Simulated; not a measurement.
# Mg3CdTe4: competing structures

Computed with DFT PBE, scalar-relativistic, plane waves, PAW. All cells share a 420 eV cutoff and Γ-centred k meshes spaced at most about 0.3 Å⁻¹ (2π included). No spin polarisation.

Energies over the elements count from the elements' standard structures at the same level, with no fitted energy shifts.

Temperature and zero-point effects are left out. Larger cells and other orderings weren't all tried, so the list isn't exhaustive. Spin–orbit coupling, which can matter for Te, is left out. Kohn–Sham gaps at this level usually fall short of measured ones. The missing spin–orbit coupling can work the other way here. The reference form of Te is held partly by dispersion forces, which this level lacks.

Invented guesses were relaxed alike, and ends that match in structure were merged. ΔE counts from the first row. Coordination counts Te atoms around Cd and Mg (those within 1.25 times the shortest such distance or 1.15 times the sum of covalent radii). The ends were matched against large subsets of the Crystallography Open Database and the Materials Project, so a missing match doesn't prove that a structure is unreported.

| # | reached from | type and space group | atoms | Å³/atom | coordination | ΔE (meV/atom) | gap on mesh (eV) | in databases |
| --- | --- | --- | --- | --- | --- | --- | --- | --- |
| 1 | Mg and Cd ordered on zinc blende sites | P-4m2 (No. 115) | 8 | 34.9 | Mg 4, Cd 4 | 0 | 1.78 | no match |
| 2 | Mg and Cd ordered on wurtzite sites | P3m1 (No. 156) | 8 | 34.9 | Mg 4, Cd 4 | 0 | 1.59 | no match |
| 3 | Mg and Cd ordered on nickel arsenide sites | P-3m1 (No. 164) | 8 | 27.3 | Mg 6, Cd 6 | 92 | 0.38 | no match |

The first two are tied within the noise. The first: Space group P-4m2 (No. 115), tetragonal, a = 4.632 Å, c = 13.019 Å. Around Mg on a site of symmetry 2mm lie 4 Te at 2.82 Å; Mg on a site of symmetry -4m2 has 4 Te at 2.82 Å; around Cd lie 4 Te at 2.86 Å; around Te on its first site lie 4 Mg at 2.82 Å; Te on its second site is surrounded by 2 Mg at 2.82 Å and 2 Cd at 2.86 Å. Its energy over the elements is −0.776 eV/atom. It lies below the elements, which doesn't yet make it stable against other compounds or structures. An observed structure of this formula, if there is one, may be missing.

```xyz
8
Lattice="4.6318 0.0000 0.0000 0.0000 4.6318 0.0000 0.0000 0.0000 13.0195" Properties=species:S:1:pos:R:3 pbc="T T T"
Mg    2.3159    2.3159    3.2831
Mg    0.0000    0.0000    6.5097
Mg    2.3159    2.3159    9.7364
Cd    0.0000    0.0000    0.0000
Te    2.3159    0.0000    4.8963
Te    0.0000    2.3159    8.1232
Te    2.3159    0.0000   11.3392
Te    0.0000    2.3159    1.6803
```

The second: Space group P3m1 (No. 156), trigonal, a = 4.628 Å, c = 15.072 Å. Around Mg on its first site lie 4 Te at 2.82–2.83 Å; Mg on its second site is surrounded by 4 Te at 2.82–2.83 Å; Cd is surrounded by 4 Te at 2.85–2.87 Å; Te on its first site is surrounded by 4 Mg at 2.82–2.83 Å; 4 more sites not described. Counting Te atoms around Cd and Mg, the first and the second both have Mg 4, Cd 4. Cells relaxed within their symmetry can be saddle points.
